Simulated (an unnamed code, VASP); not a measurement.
# SnTe2 in VASP and in the unnamed code

```
CELL_PARAMETERS angstrom
3.03055 -4.16105 0.00000
3.03055 4.16105 0.00000
0.00000 0.00000 4.20416
ATOMIC_POSITIONS crystal
Sn 0.00000 0.00000 0.50000
Te 0.72040 0.27960 0.00000
Te 0.27960 0.72040 0.00000
```

Alike in both runs: functional PBE; k mesh 10 × 10 × 10; occupations gaussian, width 0.1 eV; no spin polarisation.

The unnamed code relaxed the structure, and its values are those at the end. VASP's run is a single point on that final structure, the one shown.

|  | VASP | unnamed code |
| --- | --- | --- |
| version | VASP 6.6.1 | unnamed code |
| potentials or method | VASP PAW PBE potentials, release 64 (Sn_d, Te) | scalar-relativistic, plane waves, PAW |
| plane-wave cutoff (eV) | 520 | 420 |
| valence electrons in the cell | 26 | 46 |

|  | VASP | unnamed code | unnamed code less VASP |
| --- | --- | --- | --- |
| gap on the k mesh at the Fermi level (eV) | none | none | - |
| pressure (GPa) | 0.0 | 0.0 | +0.02 |

A gap of «none» marks a metal or a gap that the smearing closes. The functional is the same, so the differences come from potentials, cutoffs and numerics. The two sets of potentials don't hold the same shells in valence.

The runs have no spin-orbit coupling, so splittings on Te are missing.

Time and hardware:

|  | VASP | unnamed code |
| --- | --- | --- |
| wall time | not given | 7.5 min |
| run on | 1 core | 1 thread |
| processor | AMD EPYC 7R13 (Zen 3) | Arm Neoverse V2 |
| launch command | `mpirun -np 1 vasp_std > vasp.out` | `dft run input.yaml --threads 1 --pin off --max-ram 2048MiB --backend cpu --events-out ev --progress --plain --runs-dir out` |

Each run was timed once on a shared host, so it is rough. The unnamed code's time covers its whole relaxation, of 15 steps. The unnamed code was a development build.
